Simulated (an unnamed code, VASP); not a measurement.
## B107N107O (V_B-O_N) in two plane-wave programs

Wanted: the spread between two codes on one cell, functional and k mesh. The cell is taken from a series of runs on this material, whose earlier steps may have relaxed, scaled, displaced or heated it; both programs get it as it stands.

Main program and level: unnamed code; plane waves, with VASP 6.6.1 beside it; PBEsol.

## 1. Set-up

The cell holds 215 atoms: 107 B, 107 N and 1 O. Cell: a = 13.011 Å, b = 13.011 Å, c = 13.322 Å, α = 90.0°, β = 90.0°, γ = 120.0°. It derives from BN (BN (P6_3/mmc)). Nearest the centre at fractional (0.500, 0.500, 0.375): O215 at 0.82 Å, B53 at 1.92 Å, B52 at 1.92 Å, N194 at 2.06 Å, N172 at 2.06 Å, N160 at 2.59 Å, N159 at 2.59 Å, B87 at 2.60 Å.

## 2. The unnamed code: single point, PBEsol

The unnamed code runs on its default PAW (the set named soft_2) files.

With cell and atoms fixed, the geometry can't cause a difference; cores, projectors, grids and the points listed under the comparison can.

input.yaml

```yaml
crystal:
  lattice:
    - [11.268, 6.505584, 0.0]
    - [-11.268, 6.505584, 0.0]
    - [0.0, 0.0, 13.322]
  atoms:
    - { symbol: B, position: [6.313925e-05, 0.22216914092, 0.12505343741] }
    - { symbol: B, position: [0.11117878611, 0.11106643138, 0.12504891648] }
    - { symbol: B, position: [0.22229406068, -4.312878e-05, 0.12491376802] }
    - { symbol: B, position: [-0.00099105086, 0.11046732242, 0.37526718085] }
    - { symbol: B, position: [0.11035526072, -0.00088951277, 0.37456140751] }
    - { symbol: B, position: [0.2202353963, 0.22033997955, 0.37492196874] }
    - { symbol: "N", position: [8.294786e-05, 0.11107637551, 0.12508784509] }
    - { symbol: "N", position: [0.11119780482, -2.187488e-05, 0.12489666146] }
    - { symbol: "N", position: [0.22231128284, 0.22219848089, 0.12541828039] }
    - { symbol: "N", position: [-0.00107487896, 0.22143424703, 0.37512819166] }
    - { symbol: "N", position: [0.10975358641, 0.10985944585, 0.37491087533] }
    - { symbol: "N", position: [0.22132061678, -0.00097819957, 0.37473102461] }
    - { symbol: B, position: [-0.00013639989, 0.222416939, 0.62499456863] }
    - { symbol: B, position: [0.11097295277, 0.11130155688, 0.62486239837] }
    - { symbol: B, position: [0.22207504053, 0.00018559347, 0.62485266381] }
    - { symbol: B, position: [-6.08907e-05, 0.11116661819, 0.87498773829] }
    - { symbol: B, position: [0.11105215195, 5.365261e-05, 0.87491734003] }
    - { symbol: B, position: [0.22217320492, 0.22228776539, 0.87494786177] }
    - { symbol: "N", position: [-0.00011530598, 0.11132075523, 0.6250181904] }
    - { symbol: "N", position: [0.11098271547, 0.00020563971, 0.62482530148] }
    - { symbol: "N", position: [0.22210430128, 0.22243363154, 0.62449122876] }
    - { symbol: "N", position: [-5.027659e-05, 0.22228798341, 0.87498989846] }
    - { symbol: "N", position: [0.11106129923, 0.11117579325, 0.87495001823] }
    - { symbol: "N", position: [0.2221736059, 6.433037e-05, 0.87491425371] }
    - { symbol: B, position: [2.11543e-06, 0.5555030388, 0.12470944358] }
    - { symbol: B, position: [0.11116697302, 0.44441408703, 0.12516688827] }
    - { symbol: B, position: [0.22232491845, 0.33332590332, 0.12555625223] }
    - { symbol: B, position: [-0.00076872441, 0.44353547425, 0.37453281688] }
    - { symbol: B, position: [0.10979470818, 0.3322046186, 0.37477136912] }
    - { symbol: B, position: [0.22179057363, 0.5537934336, 0.37446617565] }
    - { symbol: "N", position: [4.680932e-05, 0.44438752565, 0.12485304677] }
    - { symbol: "N", position: [0.11118826006, 0.33329537989, 0.1252872046] }
    - { symbol: "N", position: [0.22227581063, 0.55550676215, 0.12551247272] }
    - { symbol: "N", position: [-0.00056513589, 0.55455444445, 0.37444541748] }
    - { symbol: "N", position: [0.11028836741, 0.44328826635, 0.3743474526] }
    - { symbol: "N", position: [0.22059999219, 0.33145848913, 0.37481218873] }
    - { symbol: B, position: [-0.00020270665, 0.55574010859, 0.62466978715] }
    - { symbol: B, position: [0.11096299579, 0.44465832461, 0.6248284395] }
    - { symbol: B, position: [0.22212672126, 0.33357771877, 0.62449840486] }
    - { symbol: B, position: [-4.770319e-05, 0.44451486109, 0.87490029424] }
    - { symbol: B, position: [0.11106377336, 0.33339992501, 0.87499078754] }
    - { symbol: B, position: [0.22219104941, 0.55562301885, 0.87503806617] }
    - { symbol: "N", position: [-0.00016485649, 0.44462582928, 0.62473781651] }
    - { symbol: "N", position: [0.11098215941, 0.3335369428, 0.62473411628] }
    - { symbol: "N", position: [0.22205368203, 0.55574259943, 0.62485928549] }
    - { symbol: "N", position: [-4.516383e-05, 0.55562162382, 0.87484327927] }
    - { symbol: "N", position: [0.11106508698, 0.44450872774, 0.87498259984] }
    - { symbol: "N", position: [0.22217426806, 0.33339794293, 0.87499467431] }
    - { symbol: B, position: [4.247747e-05, 0.88883520805, 0.12479159046] }
    - { symbol: B, position: [0.11113910905, 0.77772395889, 0.12473796544] }
    - { symbol: B, position: [0.22226838512, 0.66661907304, 0.12522089537] }
    - { symbol: B, position: [0.00018634582, 0.77748332614, 0.37391312096] }
    - { symbol: B, position: [0.11063524002, 0.66543921025, 0.37459747859] }
    - { symbol: B, position: [0.22152727128, 0.88799946068, 0.374783371] }
    - { symbol: "N", position: [6.209901e-05, 0.77774456246, 0.12465708446] }
    - { symbol: "N", position: [0.11114781873, 0.66661151409, 0.12484858383] }
    - { symbol: "N", position: [0.22228240162, 0.88884243901, 0.12490895091] }
    - { symbol: "N", position: [-0.00022647643, 0.88839509996, 0.37412631919] }
    - { symbol: "N", position: [0.11083426815, 0.77677082325, 0.37447825074] }
    - { symbol: "N", position: [0.22162033732, 0.66508126645, 0.37486808009] }
    - { symbol: B, position: [-0.00017533012, 0.88906249575, 0.6248135034] }
    - { symbol: B, position: [0.11091672245, 0.77795112635, 0.62482713526] }
[... 43 lines left out ...]
    - { symbol: "N", position: [0.33259343425, 0.55236935956, 0.37490718984] }
    - { symbol: O, position: [0.43724322556, 0.43733805336, 0.37492438977] }
    - { symbol: "N", position: [0.55224873071, 0.33266460224, 0.37500635368] }
    - { symbol: B, position: [0.33326344178, 0.55582701241, 0.62471950621] }
    - { symbol: B, position: [0.44450896577, 0.44484870072, 0.62410556144] }
    - { symbol: B, position: [0.55547357909, 0.33358159823, 0.62395306261] }
    - { symbol: B, position: [0.33330511321, 0.44452183171, 0.87501795192] }
    - { symbol: B, position: [0.44440719228, 0.33341971658, 0.87488375396] }
    - { symbol: B, position: [0.55552573122, 0.55564007174, 0.87495624239] }
    - { symbol: "N", position: [0.33322217964, 0.44464595942, 0.62400736244] }
    - { symbol: "N", position: [0.4443154876, 0.33355955528, 0.62368287734] }
    - { symbol: "N", position: [0.55543280669, 0.55575360896, 0.62463438754] }
    - { symbol: "N", position: [0.33328725346, 0.55561693921, 0.87510081607] }
    - { symbol: "N", position: [0.44439371369, 0.44450829732, 0.87495318772] }
    - { symbol: "N", position: [0.55550245428, 0.33340186019, 0.87480763919] }
    - { symbol: B, position: [0.33339198666, 0.88881594911, 0.1251242798] }
    - { symbol: B, position: [0.44451716786, 0.77767637535, 0.12574769831] }
    - { symbol: B, position: [0.55564711665, 0.66652584024, 0.12603665323] }
    - { symbol: B, position: [0.33209698612, 0.77675708618, 0.37533271328] }
    - { symbol: B, position: [0.4422863958, 0.66462684032, 0.37851407303] }
    - { symbol: B, position: [0.55453407457, 0.88843686135, 0.37626105418] }
    - { symbol: "N", position: [0.33338007949, 0.77771020132, 0.12542027318] }
    - { symbol: "N", position: [0.44450116705, 0.66659701957, 0.12608846222] }
    - { symbol: "N", position: [0.55560930898, 0.88880497543, 0.12558427574] }
    - { symbol: "N", position: [0.33247668512, 0.88812805455, 0.37506892384] }
    - { symbol: "N", position: [0.44312341386, 0.77747907482, 0.37627736993] }
    - { symbol: "N", position: [0.55530534078, 0.67836072596, 0.38808774636] }
    - { symbol: B, position: [0.33317201913, 0.88904594609, 0.62512345716] }
    - { symbol: B, position: [0.44429111424, 0.7778848874, 0.62526257125] }
    - { symbol: B, position: [0.55543091503, 0.66680566535, 0.62417852231] }
    - { symbol: B, position: [0.33329969796, 0.77783929819, 0.87507819375] }
    - { symbol: B, position: [0.44442239757, 0.66673338146, 0.87512333648] }
    - { symbol: B, position: [0.55551206565, 0.88894798338, 0.8751345453] }
    - { symbol: "N", position: [0.3331528145, 0.77794592499, 0.62519378814] }
    - { symbol: "N", position: [0.44424295001, 0.6668298222, 0.62514417902] }
    - { symbol: "N", position: [0.5554012423, 0.88904452079, 0.62533036326] }
    - { symbol: "N", position: [0.333287936, 0.88895415682, 0.87502495563] }
    - { symbol: "N", position: [0.44440025919, 0.77784320061, 0.87516725534] }
    - { symbol: "N", position: [0.55550964935, 0.66673419972, 0.87513229681] }
    - { symbol: B, position: [0.66672906567, 0.22214269386, 0.12489199467] }
    - { symbol: B, position: [0.77782895488, 0.11101143081, 0.12509391997] }
    - { symbol: B, position: [0.88893955872, -8.195785e-05, 0.12511915524] }
    - { symbol: B, position: [0.66533744572, 0.11074079948, 0.37530307986] }
    - { symbol: B, position: [0.77738171155, 0.00030045376, 0.37596718416] }
    - { symbol: B, position: [0.88790116962, 0.22164027204, 0.37509407343] }
    - { symbol: "N", position: [0.66672460498, 0.11102070406, 0.1250884886] }
    - { symbol: "N", position: [0.77784284525, -7.075985e-05, 0.12534562837] }
    - { symbol: "N", position: [0.88895174137, 0.22215650269, 0.12498637102] }
    - { symbol: "N", position: [0.66497676175, 0.22172032781, 0.37505355534] }
    - { symbol: "N", position: [0.77667166297, 0.11094652224, 0.37540248313] }
    - { symbol: "N", position: [0.88829138728, -0.00011198522, 0.3756998559] }
    - { symbol: B, position: [0.66652563671, 0.22239069602, 0.62469353961] }
    - { symbol: B, position: [0.77763060664, 0.11126137479, 0.62518199135] }
    - { symbol: B, position: [0.88874230885, 0.00016565724, 0.62514478756] }
    - { symbol: B, position: [0.66661428671, 0.11118114485, 0.8749958553] }
    - { symbol: B, position: [0.77771623496, 5.339432e-05, 0.87506125227] }
    - { symbol: B, position: [0.88883246235, 0.22228825893, 0.8749663855] }
    - { symbol: "N", position: [0.66651762826, 0.1112699252, 0.62506496483] }
    - { symbol: "N", position: [0.7776513701, 0.00018483639, 0.62528133843] }
    - { symbol: "N", position: [0.88874898817, 0.22240483321, 0.62500198587] }
    - { symbol: "N", position: [0.66661569705, 0.22229363183, 0.87488365439] }
    - { symbol: "N", position: [0.77772696447, 0.11118036569, 0.87502168474] }
    - { symbol: "N", position: [0.88883816342, 6.598126e-05, 0.87501810367] }
    - { symbol: B, position: [0.66668385995, 0.55552383181, 0.12579850358] }
    - { symbol: B, position: [0.77776394589, 0.44438581514, 0.12468791033] }
    - { symbol: B, position: [0.88892411973, 0.33326662771, 0.12479265095] }
    - { symbol: B, position: [0.66449947018, 0.44236030064, 0.37158844898] }
    - { symbol: B, position: [0.77665450555, 0.33220277136, 0.37460956319] }
    - { symbol: B, position: [0.88832558323, 0.55463775503, 0.37370836496] }
    - { symbol: "N", position: [0.66670710295, 0.44433752342, 0.12483465428] }
    - { symbol: "N", position: [0.77782376, 0.33324738562, 0.12473919372] }
    - { symbol: "N", position: [0.88892218802, 0.55549506445, 0.12461123902] }
    - { symbol: "N", position: [0.67823922166, 0.55539781832, 0.36243714118] }
    - { symbol: "N", position: [0.77737336703, 0.44322507675, 0.37372804116] }
    - { symbol: "N", position: [0.88803084581, 0.33258822931, 0.37483307231] }
    - { symbol: B, position: [0.66643127255, 0.55576961544, 0.62392766746] }
    - { symbol: B, position: [0.77758167284, 0.44463960376, 0.62418999402] }
    - { symbol: B, position: [0.8887223609, 0.33351461152, 0.62478850342] }
    - { symbol: B, position: [0.66661886662, 0.44453723729, 0.87478937305] }
    - { symbol: B, position: [0.77772474287, 0.33341411729, 0.87483573126] }
    - { symbol: B, position: [0.88883364638, 0.55562664203, 0.87478422815] }
    - { symbol: "N", position: [0.66650250913, 0.44462256954, 0.62386863507] }
    - { symbol: "N", position: [0.77761644614, 0.33350185116, 0.62450206096] }
    - { symbol: "N", position: [0.88871118426, 0.55573172697, 0.62435269141] }
    - { symbol: "N", position: [0.66661972684, 0.55562422999, 0.87478640016] }
    - { symbol: "N", position: [0.77772862613, 0.44451480872, 0.87475065935] }
    - { symbol: "N", position: [0.88883952861, 0.33340225856, 0.87488660742] }
    - { symbol: B, position: [0.66671211527, 0.88874544156, 0.12563879004] }
    - { symbol: B, position: [0.77779275975, 0.77765448849, 0.12525050102] }
    - { symbol: B, position: [0.88885521387, 0.66660827531, 0.12465295411] }
    - { symbol: B, position: [0.66829316926, 0.77879270945, 0.37830902151] }
    - { symbol: B, position: [0.77867649651, 0.66841101553, 0.37176023564] }
    - { symbol: B, position: [0.88910132229, 0.88921290568, 0.37491611156] }
    - { symbol: "N", position: [0.66673259526, 0.777716403, 0.12580363067] }
    - { symbol: "N", position: [0.77786764096, 0.66666188026, 0.12482557314] }
    - { symbol: "N", position: [0.88897347177, 0.88886169453, 0.12503372007] }
    - { symbol: "N", position: [0.66623775995, 0.88983944191, 0.37644088642] }
    - { symbol: "N", position: [0.77870955835, 0.77882869578, 0.374964598] }
    - { symbol: "N", position: [0.8897271628, 0.66634095115, 0.37350901682] }
    - { symbol: B, position: [0.66651526884, 0.88897709839, 0.62530572445] }
    - { symbol: B, position: [0.77756057675, 0.77791498533, 0.62472302129] }
    - { symbol: B, position: [0.88864992831, 0.66683445404, 0.62431039007] }
    - { symbol: B, position: [0.66661041278, 0.77782768337, 0.87506395258] }
    - { symbol: B, position: [0.77771294081, 0.6667248119, 0.87485596253] }
    - { symbol: B, position: [0.88881944594, 0.88893391578, 0.87495817952] }
    - { symbol: "N", position: [0.66656913328, 0.77799151075, 0.62516681173] }
    - { symbol: "N", position: [0.77762205475, 0.66685567108, 0.62417431596] }
    - { symbol: "N", position: [0.88876864433, 0.88909698859, 0.624917043] }
    - { symbol: "N", position: [0.66661839766, 0.88895712857, 0.87513160338] }
    - { symbol: "N", position: [0.77773008339, 0.7778445759, 0.87496197657] }
    - { symbol: "N", position: [0.88884262164, 0.66673295671, 0.8747899864] }
  host:
    repeats: [3, 3, 2]
    atoms:
      - { symbol: B, position: [0.0, 0.66666667, 0.25] }
      - { symbol: B, position: [0.33333333, 0.33333333, 0.25] }
      # ... 10 more atoms of the perfect host
basis:
  ecutwfc: 420
  xc_grid: 2
hamiltonian:
  xc: pbesol
kpoints:
  mp_grid: { grid: [1, 1, 1] }
magnetization:
  spin_polarized: true
  initial_magnetization: 2
  spin_locking: { lock_magnetization: hard }
scf:
  occupations: { method: fermi_dirac, width: 0.01 }
  max_iter: 60
  n_extra_bands: 16
  lower_state_search: "off"
output:
  forces: true
  eigenvalues: true
checkpoint:
  read: "../exc.ground.q0_M2.run"
  write: "../exc0_q0_M2.ground.l1.run"
  compress: false
  write_wavefunctions: false
  write_every: 100000
```

Run with:

```
$ dft run input.yaml --threads 12 --pin off --max-ram 56524MiB --backend cuda --events-out ev --progress --plain --runs-dir out
```

Numbers of over 12 decimals in the logs are rounded to 6 here.

Output:

```text
Warning: the band count 448 (scf.n_extra_bands) hosts the net moment |M| = 2.0000 μB (N_el = 862) but caps the reachable moment at 2·n_bands − N_el = 34.0000 μB, below the 647 bands that the automatic [...]
Warning: checkpoint.read: the run can stay near the saved state's solution: 215 site(s) moved relative to the saved geometry (max |Δs| = 2.587e-2 fractional); the SCF starts from the saved state under [...]
[...]
Engine: dft, aarch64-unknown-linux-gnu
[...]
Pseudopotential: B, paw, valence charge 3, recommended cutoff 420 eV (normal), B.paw
Pseudopotential: N, paw, valence charge 5, recommended cutoff 420 eV (normal), N.paw
Pseudopotential: O, paw, valence charge 6, recommended cutoff 420 eV (normal), O.paw
Functional definition: PBEsol
[...]
Crystal: 215 atoms, lattice volume = 1953.136 Å³
Basis set: ecut = 420 eV, 38193 PW (Γ), exchange–correlation on 180×180×180 points (8 copies of the dense FFT grid, shifted against one another)
Bands: 448, of which v1, the nominal top of the filled ones, is band 431 counted from 1 (430 counted from 0)
[...]
Space group: P1 (ITA 1), of the structure as read, at distance tolerance 1.3e-4 Å
[...]
k-points: 1
[...]
Functional: x = pbesol(κ = 0.804, μ = 0.123457), c = pbesol(β = 0.046)
[...]
SCF iter   1: F=—  HF=-57667.756067 eV  |F-HF|=—  |Δ(HF+E_count)|=         —  Δρ=7.81e-3 (↑7.21e-3 ↓7.81e-3)  dr2=1.26e0  dr2_m=6.02e-1  M=2.000 μB ∫|m|=2.209 μB  β_m=0.30  ethr=1.43e-4  ⟨swp⟩=1.0  Hψ [...]
[...]
SCF 1 converged in 10 iterations: F = -57668.426988 eV  dr2 = 5.67e-8
[...]
SCF converged after 10 iterations
[...]
```

Run time: 2.8 s. Hardware: 1 × NVIDIA GB200 with 12 threads of Arm Neoverse V2, shared host; peak memory 1.5 GiB.

[end of part 1 of 2]

[Lines on the potential files, build, host, timing and source positions are cut from VASP's logs without a mark.]

[Logs are printed without paths, hosts, clocks, repeated set-up lines and the standing remarks that a program may print on its own settings, such as how far it seeks lower states.]

[Hosts, paths, dates, database ids (printed as entryN), source tags and the programs' standing remarks are cut or masked in the printed files.]

[VASP runs that did not converge can be left out without a line of their own.]
